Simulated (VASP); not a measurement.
# VASP 6.6.1, LDA single-point calculation, BeSe (distorted zincblende)

INCAR

```
NSW = 0
SIGMA = 0.02
NBANDS = 11
GGA = CA
LREAL = .FALSE.
PREC = Accurate
LWAVE = .FALSE.
ISIF = 2
LCHARG = .FALSE.
LASPH = .TRUE.
IBRION = -1
EDIFF = 1E-7
ENCUT = 520
NELM = 120
ISMEAR = -1
```

KPOINTS

```
KPOINTS created by Atomic Simulation Environment
0
Gamma
8 8 8
0 0 0
```

POSCAR

```
Be Se
 1.0000000000000000
     0.0069000000000000    2.5831000000000000    2.6013999999999999
     2.5739000000000001   -0.0242000000000000    2.6324999999999998
     2.6002999999999998    2.6406000000000001   -0.0505000000000000
 Be  Se
   1   1
Cartesian
  5.1772012299999997  5.1896715000000002  5.1727365700000005
  1.2636771099999999  1.3252042200000000  1.2902891499999998
```

VASP ran with the recommended LDA PAW datasets (8 valence electrons in the cell).

Command

```
mpirun -np 1 vasp_std
```

OSZICAR

```
N       E                     dE             d eps       ncg     rms          rms(c)
DAV:   1     0.199069756418E+02    0.19907E+02   -0.36293E+03  5728   0.613E+02
DAV:   2    -0.882344985075E+01   -0.28730E+02   -0.27651E+02  7457   0.100E+02
DAV:   3    -0.100822317871E+02   -0.12588E+01   -0.12569E+01  7163   0.222E+01
DAV:   4    -0.100880874095E+02   -0.58556E-02   -0.58553E-02  6554   0.171E+00
DAV:   5    -0.100881088066E+02   -0.21397E-04   -0.21397E-04  6968   0.105E-01    0.330E+00
DAV:   6    -0.997881475198E+01    0.10929E+00   -0.61766E-02  6478   0.114E+00    0.200E+00
DAV:   7    -0.993257062495E+01    0.46244E-01   -0.92969E-02  6758   0.143E+00    0.248E-01
DAV:   8    -0.993263328761E+01   -0.62663E-04   -0.26224E-03  6404   0.291E-01    0.850E-02
DAV:   9    -0.993264995868E+01   -0.16671E-04   -0.11931E-04  6703   0.703E-02    0.344E-02
DAV:  10    -0.993264797803E+01    0.19806E-05   -0.99767E-06  6619   0.135E-02    0.118E-02
DAV:  11    -0.993264907155E+01   -0.10935E-05   -0.79166E-07  6660   0.557E-03    0.273E-03
DAV:  12    -0.993264906192E+01    0.96322E-08   -0.46003E-08  4200   0.128E-03
   1 F= -.99326491E+01 E0= -.99326491E+01  d E =-.996800E-12
```

From OUTCAR

```
k-points           NKPTS =    260   k-points in BZ     NKDIM =    260   number of bands    NBANDS=     11

   NELECT =       8.0000    total number of electrons

   dimension x,y,z NGX =    28 NGY =   28 NGZ =   28
   dimension x,y,z NGXF=    56 NGYF=   56 NGZF=   56

  energy-cutoff  :      520.00
  volume of cell :       35.81
      direct lattice vectors                 reciprocal lattice vectors
     0.006900000  2.583100000  2.601400000    -0.194060702  0.194761938  0.191531274
     2.573900000 -0.024200000  2.632500000     0.195444114 -0.188884326  0.187037187
     2.600300000  2.640600000 -0.050500000     0.191626126  0.186449836 -0.185646495

 k-points in reciprocal lattice and weights: KPOINTS created by Atomic Simulation Env
   0.00000000  0.00000000  0.00000000       0.002
   0.12500000  0.00000000 -0.00000000       0.004
   0.25000000  0.00000000 -0.00000000       0.004
   0.37500000  0.00000000  0.00000000       0.004
   0.50000000  0.00000000 -0.00000000       0.002
   0.00000000  0.12500000 -0.00000000       0.004
   0.12500000  0.12500000 -0.00000000       0.004
   0.25000000  0.12500000 -0.00000000       0.004
   ...

 E-fermi :   3.4086

 k-point     1 :       0.0000    0.0000    0.0000
  band No.  band energies     occupation
      1     -10.6629      2.00000
      2       2.6906      2.00000
      3       2.8243      2.00000
      4       2.9830      2.00000
      5       6.5841      0.00000
      6       7.5608      0.00000
      7       7.7955      0.00000
      8       8.1005      0.00000
      9      14.4044      0.00000
     10      15.0237      0.00000
     11      15.4549      0.00000

 k-point     2 :       0.1250    0.0000   -0.0000
  band No.  band energies     occupation
      1     -10.5161      2.00000
      2       1.5155      2.00000
      3       2.5909      2.00000
      4       2.7424      2.00000
      5       6.9015      0.00000
      6       7.9200      0.00000
      7       8.1789      0.00000
      8       8.9741      0.00000
      9      13.9849      0.00000
     10      14.3717      0.00000
     11      14.6015      0.00000

 k-point     3 :       0.2500    0.0000   -0.0000
  band No.  band energies     occupation
      1     -10.1183      2.00000
      2      -0.4471      2.00000
      3       2.1697      2.00000
      4       2.3045      2.00000
      5       6.9239      0.00000
      6       8.4718      0.00000
      7       8.8064      0.00000
      8      10.8704      0.00000
      9      13.6233      0.00000
     10      13.9666      0.00000
     11      14.4245      0.00000

 k-point     4 :       0.3750    0.0000    0.0000
  band No.  band energies     occupation
      1      -9.6317      2.00000
      2      -2.0125      2.00000
      3       1.8379      2.00000
      4       1.9614      2.00000
      5       6.8304      0.00000
      6       8.5684      0.00000
      7       8.9955      0.00000
      8      12.2427      0.00000
      9      14.5046      0.00000
     10      14.9042      0.00000
     11      15.2032      0.00000

 k-point     5 :       0.5000    0.0000   -0.0000
  band No.  band energies     occupation
      1      -9.3898      2.00000
      2      -2.6292      2.00000
      3       1.7177      2.00000
      4       1.8376      2.00000
      5       6.7869      0.00000
      6       8.5091      0.00000
      7       8.9660      0.00000
      8      12.4947      0.00000
      9      15.4253      0.00000
     10      16.5415      0.00000
     11      16.9486      0.00000

 k-point     6 :       0.0000    0.1250   -0.0000
  band No.  band energies     occupation
      1     -10.5231      2.00000
      2       1.6370      2.00000
      3       2.5040      2.00000
      4       2.6846      2.00000
      5       7.0268      0.00000
      6       7.9606      0.00000
      7       8.3684      0.00000
      8       8.6160      0.00000
      9      14.2270      0.00000
     10      14.3757      0.00000
     11      14.7018      0.00000

 k-point     7 :       0.1250    0.1250   -0.0000
  band No.  band energies     occupation
      1     -10.4785      2.00000
      2       1.6634      2.00000
      3       2.2663      2.00000
      4       2.3633      2.00000
      5       7.1493      0.00000
      6       7.9935      0.00000
      7       8.6261      0.00000
      8       8.8865      0.00000
      9      12.6745      0.00000
     10      15.0907      0.00000
     11      15.6914      0.00000

 k-point     8 :       0.2500    0.1250   -0.0000
  band No.  band energies     occupation
      1     -10.1672      2.00000
      2       0.1009      2.00000
      3       1.7894      2.00000
      4       2.0855      2.00000
      5       7.2478      0.00000
      6       8.2159      0.00000
      7       9.4574      0.00000
      8      10.0109      0.00000
      9      12.5087      0.00000
     10      15.1883      0.00000
     11      15.5184      0.00000

 k-point     9 :       0.3750    0.1250    0.0000
  band No.  band energies     occupation
      1      -9.7019      2.00000
      2      -1.4912      2.00000
      3       1.4811      2.00000
      4       1.5721      2.00000
      5       7.3551      0.00000
      6       8.4669      0.00000
      7       9.7695      0.00000
      8      10.8400      0.00000
      9      14.1719      0.00000
     10      15.2189      0.00000
     11      15.9037      0.00000

 k-point    10 :       0.5000    0.1250    0.0000
  band No.  band energies     occupation
      1      -9.3510      2.00000
      2      -2.4054      2.00000
      3       1.0980      2.00000
      4       1.5086      2.00000
      5       7.3873      0.00000
      6       8.4726      0.00000
      7       9.5469      0.00000
      8      12.4030      0.00000
      9      14.3941      0.00000
     10      16.3627      0.00000
     11      16.8740      0.00000

 k-point    11 :      -0.3750    0.1250   -0.0000
  band No.  band energies     occupation
      1      -9.4259      2.00000
      2      -2.2133      2.00000
      3       0.9271      2.00000
      4       1.7742      2.00000
      5       7.4801      0.00000
      6       8.6573      0.00000
      7       9.2710      0.00000
      8      12.3177      0.00000
      9      14.3720      0.00000
     10      14.6581      0.00000
     11      17.1704      0.00000

 k-point    12 :      -0.2500    0.1250   -0.0000
  band No.  band energies     occupation
      1      -9.8507      2.00000
      2      -1.0221      2.00000
      3       1.1014      2.00000
      4       2.2242      2.00000
      5       7.5543      0.00000
      6       8.8419      0.00000
      7       8.9703      0.00000
      8      10.8277      0.00000
      9      13.0051      0.00000
     10      14.7777      0.00000
     11      16.2683      0.00000

 k-point    13 :      -0.1250    0.1250   -0.0000
  band No.  band energies     occupation
      1     -10.2882      2.00000
      2       0.5525      2.00000
      3       1.7003      2.00000
      4       2.6435      2.00000
      5       7.3697      0.00000
      6       8.2084      0.00000
      7       8.5934      0.00000
      8       9.8609      0.00000
      9      13.1191      0.00000
     10      14.1046      0.00000
     11      15.6831      0.00000

 k-point    14 :       0.0000    0.2500   -0.0000
  band No.  band energies     occupation
      1     -10.1459      2.00000
      2      -0.3679      2.00000
      3       2.1184      2.00000
      4       2.3466      2.00000
      5       7.0600      0.00000
      6       8.3829      0.00000
      7       8.8362      0.00000
      8      10.6676      0.00000
      9      13.8621      0.00000
     10      14.1514      0.00000
     11      14.6338      0.00000

 k-point    15 :       0.1250    0.2500   -0.0000
  band No.  band energies     occupation
      1     -10.1867      2.00000
      2       0.2566      2.00000
      3       1.8288      2.00000
      4       1.8704      2.00000
      5       7.2711      0.00000
      6       8.7651      0.00000
      7       9.2269      0.00000
      8       9.7157      0.00000
      9      12.5674      0.00000
     10      15.4305      0.00000
     11      15.7253      0.00000

 k-point    16 :       0.2500    0.2500   -0.0000
  band No.  band energies     occupation
      1      -9.9800      2.00000
      2      -0.0607      2.00000
      3       1.3087      2.00000
      4       1.4147      2.00000
      5       6.5616      0.00000
      6       8.4176      0.00000
      7      10.4701      0.00000
      8      10.6780      0.00000
      9      12.3990      0.00000
     10      16.4437      0.00000
     11      16.6074      0.00000

 ...

  Total       -1.0865470     -1.3313293     -1.4491271     -0.2358953      0.5273389     -0.0159487
  in kB      -48.6073617    -59.5578525    -64.8276121    -10.5529223     23.5908349     -0.7134764
  external PRESSURE =     -57.6642754 kB  Pullay stress =       0.0000000 kB

 POSITION                                       TOTAL-FORCE (eV/Angst)
 -----------------------------------------------------------------------------------
      5.17720      5.18967      5.17274        -0.272379      0.229712      0.100268
      1.26368      1.32520      1.29029         0.272379     -0.229712     -0.100268
 -----------------------------------------------------------------------------------
    total drift:                                0.000001      0.000095     -0.000035

  FREE ENERGIE OF THE ION-ELECTRON SYSTEM (eV)
  ---------------------------------------------------
  free  energy   TOTEN  =        -9.9326490619 eV

  energy  without entropy=       -9.9326490619  energy(sigma->0) =       -9.93264906
```

| Quantity | Value |
| --- | --- |
| gap between bands v and c on the k mesh | 2.34 eV |
| least direct gap on the k mesh | 3.60 eV |
| pressure | -5.8 GPa |
| largest force | 0.37 eV/Å |

Band v is the last that the valence electrons fill when counted band by band, and c is the next.

The run took about 82 s on one core of a shared host (Intel Xeon Platinum 8488C) and held 0.22 GiB at most.
